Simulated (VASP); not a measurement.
The system is HoTe.

```
Ho Te
1.0
     0.00000    3.35540    3.35540
     3.35540    0.00000    3.35540
     3.35540    3.35540    0.00000
Ho Te
1 1
Cartesian
  0.0000 0.0000 0.0000
  1.6777 1.6777 1.6777
```

The cell comes from a database or a generator and needn't be the stable form of this composition.

Base run:

- Program: VASP 6.6.1
- Functional: PBE
- Potentials or basis: VASP PAW PBE potentials, release 64 (Ho, Te)
- Cutoff: 520 eV
- k mesh: 5 × 5 × 5
- Occupations: gaussian, width 0.05 eV
- Spin: collinear spin, ferromagnetic start
- Starting moments: [4.0, 0.0] μB
- Hubbard terms: Ho f U = 3 eV

Its results: band gap on the k mesh none (metal or under the smearing width); pressure 5.5 GPa; net moment 3.29 μB per cell; site moments Ho +3.42; Te -0.02 μB.

Question: The run is repeated on the same cell with these changes: hubbard terms from Ho f U = 3 eV to none; further incar settings from ALGO = Normal; EDIFF = 1e-07 to ALGO = Normal; EDIFF = 1e-06. What comes out?

Answer: Band gap on the k mesh none (metal or under the smearing width); pressure 5.8 GPa; net moment 3.67 μB per cell; site moments Ho +3.42; Te -0.02 μB.

Caveats: the magnetic or orbital state may not be the lowest; spin-orbit coupling is left out, which moves the levels of the heavy elements; without U or exact exchange the f levels are misplaced, which can close gaps and shift moments and volumes (some runs).

Wall-clock times with 2 atoms in the input: PBE single point, 39 s; PBE+U single point, 63 s. They ran on one MPI rank of Intel Xeon 6975P-C (Granite Rapids). Launch command: `mpirun -np 1 vasp_std > vasp.out`. Each time covers all that its run computed. The hosts were shared with other jobs.
